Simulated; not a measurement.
The cell of Zn3S4 is invented: species swapped into a database cell of Ge3As4 (P-43m, No. 215), with Zn on the Ge sites and S on the As sites. Lengths were set from tabulated atomic sizes, so they are only a guess.

```xyz
7
Lattice="5.2807 0.0000 0.0000 0.0000 5.2807 0.0000 0.0000 0.0000 5.2807" Properties=species:S:1:pos:R:3 pbc="T T T"
Zn    0.0000    0.0000    2.6404
Zn    2.6404    0.0000    0.0000
Zn    0.0000    2.6404    0.0000
S     3.8057    3.8057    3.8057
S     1.4750    1.4750    3.8057
S     1.4750    3.8057    1.4750
S     3.8057    1.4750    1.4750
```

Method: DFT PBE, scalar-relativistic, plane waves, PAW. Cutoff 420 eV, Gaussian smearing, Γ-centred meshes. Cell and atoms relax first on a coarse mesh, the cell is then made exact in the group found at 0.06 to 0.08 Å, and last on a converged mesh; the steps can't lower the symmetry of their start. No spin polarisation.

A guess keeps its type if space group and coordination stay and the shape of the cell changes little (axis ratios within about 15 %, angles within 6°); the volume may change.

Question: Does this structure survive the relaxation?

Answer: It keeps its type. The symmetry stays P-43m (No. 215). The volume per atom grows by 1.7 %, from 21.0 to 21.4 Å³. The shortest distance goes from 2.39 Å (Zn–S) to 2.32 Å (Zn–S). Counting neighbours within 15 % of an atom's shortest distance, the start has S 3, Zn 4 and the end S 3, Zn 4.

The zero of energy is the elements' standard structures at the same level; no fitted shifts are applied.

Question: At what energy does it end?

Answer: −0.36 eV/atom.

The last run used a 6×6×6 mesh for its 7-atom cell and Gaussian smearing of 0.10 eV. The reference form of S is held partly by dispersion forces, which this level lacks. Symmetry constrained the relaxation, so the result can be a saddle point. Another cell of the same search, in C2, lies 219 meV/atom lower, so this cell isn't the stable form at this level.

Time and hardware: 3 of the runs behind this (PBE cell relaxation; inputs of 7 atoms) took 11 s to 3.1 min of wall time each, on one thread of Arm Neoverse V1. Launch command: `dft run input.yaml --threads 1 --pin off --max-ram 2560MiB --backend cpu --events-out ev --progress --plain --runs-dir out`. The hosts were shared, and the program was a development build.
